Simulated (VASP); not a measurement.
# CaO in VASP: work function with LDA

Aim: the work function of CaO with LDA.

Program: VASP 6.6.1. These are calculated values, not measurements. Logs are shortened: lines on timing, memory, paths and dates and some standing lists are left out, and cuts for length are marked.

## (1) Starting point

The cell holds a slab with vacuum, 8 atoms: a = 3.336 Å, b = 3.336 Å, c = 26.190 Å, α = 90.00°, β = 90.00°, γ = 90.00°.

The cell was built by a generator and needn't be a form met in nature.

## (2) Work function, LDA

File INCAR:

```
  ALGO = Normal
  DIPOL = 0.5 0.5 0.500
  EDIFF = 1E-6
  ENCUT = 520
  IDIPOL = 3
  ISIF = 2
  ISMEAR = 0
  KPAR = 2
  LASPH = T
  LCHARG = T
  LDIPOL = T
  LREAL = F
  LVACPOTAV = T
  LVHAR = T
  LWAVE = F
  NELM = 60
  PREC = Accurate
  SIGMA = 0.05
```

File KPOINTS:

```
k-points
0
Gamma
  10 10 1
```

File POSCAR:

```
CaO                                     
1.0
    3.3359035100      0.0000000000      0.0000000000
    0.0000000000      3.3359035100      0.0000000000
    0.0000000000      0.0000000000     26.1895170200
  Ca              O             
     4     4
Direct
     1.0000000000000000    0.0000000000000000    0.3658346902697631
     0.5000000000000000    0.5000000000000000    0.4549622524250641
     0.0000000000000000    0.0000000000000000    0.5450377475749359
     0.5000000000000000    0.5000000000000000    0.6341653097302370
     0.5000000000000000    0.5000000000000000    0.3669756982861457
     0.0000000000000000    0.0000000000000000    0.4543637483879861
     0.5000000000000000    0.5000000000000000    0.5456362516120140
     0.0000000000000000    0.0000000000000000    0.6330243017138543
```

Potentials or basis: VASP PAW LDA potentials, release 64 (Ca_sv, O).

On the command line:

```
$ cat potpaw_LDA.64/Ca_sv/POTCAR potpaw_LDA.64/O/POTCAR > POTCAR
$ mpirun -np 2 vasp_std > vasp.out
```

OUTCAR:

```text
EDIFF = 1E-6
   ENCUT = 520
   ISIF = 2
   ISMEAR = 0
   LASPH = T
   LREAL = F
   NELM = 60
   PREC = Accurate

 ion  position               nearest neighbor table
   1  0.000  0.000  0.366-   6 2.32   5 2.36   5 2.36   5 2.36   5 2.36
   2  0.500  0.500  0.455-   5 2.30   6 2.36   6 2.36   6 2.36   6 2.36   7 2.37
   3  0.000  0.000  0.545-   8 2.30   7 2.36   7 2.36   7 2.36   7 2.36   6 2.37
   4  0.500  0.500  0.634-   7 2.32   8 2.36   8 2.36   8 2.36   8 2.36
   5  0.500  0.500  0.367-   2 2.30   1 2.36   1 2.36   1 2.36   1 2.36
   6  0.000  0.000  0.454-   1 2.32   2 2.36   2 2.36   2 2.36   2 2.36   3 2.37
   7  0.500  0.500  0.546-   4 2.32   3 2.36   3 2.36   3 2.36   3 2.36   2 2.37
   8  0.000  0.000  0.633-   3 2.30   4 2.36   4 2.36   4 2.36   4 2.36

  LATTYP: Found a simple tetragonal cell.
 ALAT       =     3.3359035100
 C/A-ratio  =     7.8508017218

  Lattice vectors:

 A1 = (   3.3359035100,   0.0000000000,   0.0000000000)
 A2 = (   0.0000000000,   3.3359035100,   0.0000000000)
 A3 = (   0.0000000000,   0.0000000000,  26.1895170200)

Analysis of symmetry for initial positions (statically):
=====================================================================
 Subroutine PRICEL returns:
 Original cell was already a primitive cell.

 Routine SETGRP: Setting up the symmetry group for a
 simple tetragonal supercell.

 Subroutine GETGRP returns: Found 16 space group operations
 (whereof  8 operations were pure point group operations)
 out of a pool of 16 trial point group operations.

The static configuration has the point symmetry C_4v.
 The point group associated with its full space group is D_4h.

Analysis of symmetry for dynamics (positions and initial velocities):
=====================================================================
 Subroutine PRICEL returns:
 Original cell was already a primitive cell.

 Routine SETGRP: Setting up the symmetry group for a
 simple tetragonal supercell.

 Subroutine GETGRP returns: Found 16 space group operations
 (whereof  8 operations were pure point group operations)
 out of a pool of 16 trial point group operations.

The dynamic configuration has the point symmetry C_4v.
 The point group associated with its full space group is D_4h.

 Subroutine INISYM returns: Found 16 space group operations
 (whereof  8 operations are pure point group operations),
 and found     1 'primitive' translations

----------------------------------------------------------------------------------------

                                     Primitive cell

  volume of cell :     291.4436

  direct lattice vectors                    reciprocal lattice vectors
     3.335903510  0.000000000  0.000000000     0.299768862  0.000000000  0.000000000
     0.000000000  3.335903510  0.000000000     0.000000000  0.299768862  0.000000000
     0.000000000  0.000000000 26.189517020     0.000000000  0.000000000  0.038183217

  length of vectors
     3.335903510  3.335903510 26.189517020     0.299768862  0.299768862  0.038183217

  position of ions in fractional coordinates (direct lattice)
     0.000000000  0.000000000  0.365834690
     0.500000000  0.500000000  0.454962252
     0.000000000  0.000000000  0.545037748
     0.500000000  0.500000000  0.634165310
     0.500000000  0.500000000  0.366975698
     0.000000000  0.000000000  0.454363748
     0.500000000  0.500000000  0.545636252
     0.000000000  0.000000000  0.633024302

  ion indices of the primitive-cell ions
   primitive index   ion index
                 1           1
                 2           2
                 3           3
                 4           4
                 5           5
                 6           6
                 7           7
                 8           8

----------------------------------------------------------------------------------------

 KPOINTS: k-points

Automatic generation of k-mesh.
 Grid dimensions read from file:
 generate k-points for:   10   10    1

 Generating k-lattice:

  Cartesian coordinates                     Fractional coordinates (reciprocal lattice)
     0.029976886  0.000000000  0.000000000     0.100000000  0.000000000  0.000000000
     0.000000000  0.029976886  0.000000000     0.000000000  0.100000000  0.000000000
     0.000000000  0.000000000  0.038183217     0.000000000  0.000000000  1.000000000

  Length of vectors
     0.029976886  0.029976886  0.038183217

  Shift w.r.t. Gamma in fractional coordinates (k-lattice)
     0.000000000  0.000000000  0.000000000

 Subroutine IBZKPT returns following result:
 ===========================================

 Found     21 irreducible k-points:

 Following reciprocal coordinates:
            Coordinates               Weight
  0.000000  0.000000  0.000000      1.000000
  0.100000  0.000000  0.000000      4.000000
  0.200000  0.000000  0.000000      4.000000
  0.300000  0.000000  0.000000      4.000000
  0.400000  0.000000  0.000000      4.000000
  0.500000  0.000000  0.000000      2.000000
[... 13 lines left out ...]
  0.500000  0.400000  0.000000      4.000000
  0.500000  0.500000  0.000000      1.000000
   k-points           NKPTS =     21   k-points in BZ     NKDIM =     21   number of bands    NBANDS=     38
   number of dos      NEDOS =    301   number of ions     NIONS =      8
   total plane-waves  NPLWV = 153664
   dimension x,y,z NGX =    28 NGY =   28 NGZ =  196
   dimension x,y,z NGXF=    56 NGYF=   56 NGZF=  392
   ions per type =               4   4
   NGX,Y,Z   is equivalent  to a cutoff of  13.95, 13.95, 12.44 a.u.
   NGXF,Y,Z  is equivalent  to a cutoff of  27.91, 27.91, 24.88 a.u.
 SYSTEM =  unknown system
   PREC   = accura    normal or accurate (medium, high low for compatibility)
   ISTART =      0    job   : 0-new  1-cont  2-samecut
   ICHARG =      2    charge: 1-file 2-atom 10-const
   ISPIN  =      1    spin polarized calculation?
   LNONCOLLINEAR =      F non collinear calculations
   LSORBIT =      F    spin-orbit coupling
   LASPH  =      T    aspherical Exc in radial PAW
   ENCUT  =  520.0 eV  38.22 Ry    6.18 a.u.   6.20  6.20 48.70*2*pi/ulx,y,z
   NELM   =     60;   NELMIN=  2; NELMDL= -5     # of ELM steps
   EDIFF  = 0.1E-05   stopping-criterion for ELM
   LREAL  =      F    real-space projection
   EDIFFG = 0.1E-04   stopping-criterion for IOM
   NSW    =      0    number of steps for IOM
   IBRION =     -1    ionic relax: 0-MD 1-quasi-New 2-CG
   NFREE  =      0    steps in history (QN), initial steepest desc. (CG)
   ISIF   =      2    stress and relaxation
   ISYM   =      2    0-nonsym 1-usesym 2-fastsym
   POTIM  = 0.5000    time-step for ionic-motion
   TEBEG  =    0.0;   TEEND  =   0.0 temperature during run
   PSTRESS=    0.0 pullay stress
   NELECT =      64.0000    total number of electrons
   NUPDOWN=      -1.0000    fix difference up-down
   EMIN   =  10.00;   EMAX   =-10.00  energy-range for DOS
   EFERMI =   0.00;   METHOD = LEGACY
   ISMEAR =     0;   SIGMA  =   0.05  broadening in eV -4-tet -1-fermi 0-gaus
   EFERMI_NEDOS =   21; number of points for ismear=-14 and -15
   IALGO  =     38    algorithm
   IMIX   =      4    mixing-type and parameters
     AMIX     =   0.40;   BMIX     =  1.00
     AMIX_MAG =   1.60;   BMIX_MAG =  1.00
  volume/ion in A,a.u.               =      36.43       245.84
  Fermi-wavevector in a.u.,A,eV,Ry     =   0.987681  1.866446 13.272669  0.975514
  Thomas-Fermi vector in A             =   2.119153
   LORBIT       =      0    0 simple, 1 ext, 2 COOP (PROOUT), +10 PAW based schemes
   GGA     = CA    functional components
   LHFCALC =     F    Hartree Fock is set to
   AEXX    =    0.0000 exact exchange contribution
   IVDW    =     0    specifies the selected vdW correction
   LEPSILON=     F    determine dielectric tensor
   LRPA    =     F    only Hartree local field effects (RPA)
 non-spin polarized calculation
 Gauss-broadening in eV      SIGMA  =   0.05
  energy-cutoff  :      520.00
  volume of cell :      291.44
 maximum number of plane-waves:      7944
 NGX is ok and might be reduce to    28
   NGX = 13   NGY = 13   NGZ = 97

 number of electron      64.0000008 magnetization

 dipolmoment           0.000000      0.000000     -0.000000 electrons x Angstroem

 Free energy of the ion-electron system (eV)
  ---------------------------------------------------
  ext. energy  EPLUGINS =         0.00000000
  ---------------------------------------------------
  free energy    TOTEN  =       -55.71075292 eV

  energy without entropy =      -55.71075292  energy(sigma->0) =      -55.71075292

 E-fermi :  -1.5803     XC(G=0):  -4.6315

 val. band max:       -1.8876777621   @ k =   0.0000   0.0000   0.0000
 cond. band min:       1.1690635121   @ k =   0.0000   0.0000   0.0000
 fundamental gap:      3.0567412741
 Fermi energy:        -1.5802673381

 k-point     1 :       0.0000    0.0000    0.0000
  band No.  band energies     occupation
      1     -39.1871      2.00000
      2     -39.1861      2.00000
      3     -38.7415      2.00000
      4     -38.6495      2.00000
      5     -20.8969      2.00000
      6     -20.8528      2.00000
[... 30 lines left out ...]
     37       2.5697      0.00000
     38       3.0260      0.00000

 k-point     2 :       0.1000    0.0000    0.0000
  band No.  band energies     occupation
      1     -39.1821      2.00000
      2     -39.1813      2.00000
      3     -38.7350      2.00000
      4     -38.6474      2.00000
      5     -20.9145      2.00000
      6     -20.8509      2.00000
[... 30 lines left out ...]
     37       2.7090      0.00000
     38       3.2445      0.00000
[... 736 lines left out ...]
     37       4.6670      0.00000
     38       4.6670      0.00000

 k-point    21 :       0.5000    0.5000    0.0000
  band No.  band energies     occupation
      1     -39.0936      2.00000
      2     -39.0936      2.00000
      3     -38.6066      2.00000
      4     -38.6066      2.00000
      5     -20.7533      2.00000
      6     -20.7533      2.00000
[... 30 lines left out ...]
     37       4.6714      0.00000
     38       4.6714      0.00000

------------------------ aborting loop because EDIFF is reached ----------------------------------------

  FORCE on cell =-STRESS in cart. coord.  units (eV):
  Direction    XX          YY          ZZ          XY          YZ          ZX
  --------------------------------------------------------------------------------------
  -------------------------------------------------------------------------------------
  Total       -2.8202394     -2.8202394     -0.1140817      0.0000000      0.0000000     -0.0000000
  in kB      -15.5039411    -15.5039411     -0.6271507      0.0000000      0.0000000     -0.0000000
  external PRESSURE =     -10.5450110 kB  Pullay stress =       0.0000000 kB

 VOLUME and BASIS-vectors are now :
 -----------------------------------------------------------------------------
  energy-cutoff  :      520.00
  volume of cell :      291.44
      direct lattice vectors                 reciprocal lattice vectors
     3.335903510  0.000000000  0.000000000     0.299768862  0.000000000  0.000000000
     0.000000000  3.335903510  0.000000000     0.000000000  0.299768862  0.000000000
     0.000000000  0.000000000 26.189517020     0.000000000  0.000000000  0.038183217

 POSITION                                       TOTAL-FORCE (eV/Angst)
 -----------------------------------------------------------------------------------
      0.00000      0.00000      9.58103        -0.000000      0.000000      0.018412
      1.66795      1.66795     11.91524        -0.000000     -0.000000      0.003601
      0.00000      0.00000     14.27428        -0.000000      0.000000     -0.003601
      1.66795      1.66795     16.60848         0.000000     -0.000000     -0.018412
      1.66795      1.66795      9.61092         0.000000      0.000000     -0.012631
      0.00000      0.00000     11.89957        -0.000000     -0.000000     -0.019761
      1.66795      1.66795     14.28995        -0.000000      0.000000      0.019761
      0.00000      0.00000     16.57860        -0.000000     -0.000000      0.012631
 -----------------------------------------------------------------------------------
    total drift:                                0.000000      0.000000      0.000000

  FREE ENERGIE OF THE ION-ELECTRON SYSTEM (eV)
  ---------------------------------------------------
  free  energy   TOTEN  =       -55.7107529165 eV

  energy  without entropy=      -55.7107529165  energy(sigma->0) =      -55.71075292

 vacuum level on the upper side and lower side of the slab         2.464         2.464
```

Wall time 2.4 min (2 MPI ranks of Intel Xeon 6975P-C (Granite Rapids), shared host); peak memory 0.4 GiB.

Results:

```
Free energy                            : -55.7108 eV
Largest force                          : 0.020 eV/Å
Band gap on the k mesh                 : 3.06 eV, direct
Ionisation potential of the upper face : 4.35 eV
```

Forces on the atoms (eV/Å):
```
Ca   0.000  0.000  0.018
Ca   0.000  0.000  0.004
Ca   0.000  0.000 -0.004
Ca   0.000  0.000 -0.018
O    0.000  0.000 -0.013
O    0.000  0.000 -0.020
O    0.000  0.000  0.020
O    0.000  0.000  0.013
```

Levels at points of the mesh, in eV from the valence-band top:
```csv
k point,band 29,band 30,band 31,band 32,band 33,band 34,band 35,band 36
"(0.00, 0.00, 0.00)",-0.06,-0.06,0.00,0.00,3.06,3.22,3.49,4.05
"(0.50, 0.00, 0.00)",-1.14,-1.14,-0.90,-0.90,5.51,5.51,6.08,6.08
"(0.50, 0.50, 0.00)",-0.50,-0.50,-0.38,-0.38,3.81,3.81,5.00,5.00
```

LDA gaps usually lie below the measured ones, often by a third to a half.
